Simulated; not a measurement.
Computed with DFT PBE, scalar-relativistic, plane waves, PAW. Settings: cutoff 420 eV, Γ-centred meshes spaced at most about 0.3 Å⁻¹ (2π included), Gaussian smearing. No spin polarisation in the final relaxations.

All energies are static (0 K, no zero-point motion).

Two relaxed structures of LiTaF6:

1. Space group P312 (No. 149), trigonal, a = 5.131 Å, c = 4.796 Å. Around Li lie 6 F at 2.11 Å; Ta has 6 F at 1.92 Å; around F lie 1 Ta at 1.92 Å and 1 Li at 2.11 Å.

2. Space group P-6m2 (No. 187), hexagonal, a = 5.428 Å, c = 5.148 Å. Li has 6 F at 2.13 Å; Ta is surrounded by 6 F at 1.92 Å; F is surrounded by 1 Ta at 1.92 Å and 1 Li at 2.13 Å.

Task: Which would you expect to be lower, and how large is the difference?

Result: Cell 1 is lower, by 70 meV/atom. Cell 1 has space group P312 (No. 149), 13.7 Å³/atom and a gap of 6.34 eV on its mesh; cell 2 has space group P-6m2 (No. 187), 16.4 Å³/atom and a gap of 5.31 eV. The denser one is the lower, and pressure would at first widen the difference. Both come from invented guesses.

These runs have no spin–orbit coupling, which can matter for Ta. Kohn–Sham gaps at this level usually fall short of measured ones. Cells relaxed within their symmetry can be saddle points. The P312 cell of LiTaF6 came from shaking the P-6m2 one.

Time and hardware: of two of the runs behind this (PBE cell relaxation; inputs of 8 atoms), the shorter took 62 s of wall time and the longer 2.3 min, on one thread of Arm Neoverse N1. Launch command: `dft run input.yaml --threads 1 --pin off --max-ram 2560MiB --backend cpu --events-out ev --progress --plain --runs-dir out`. The hosts were shared, and the program was a development build.
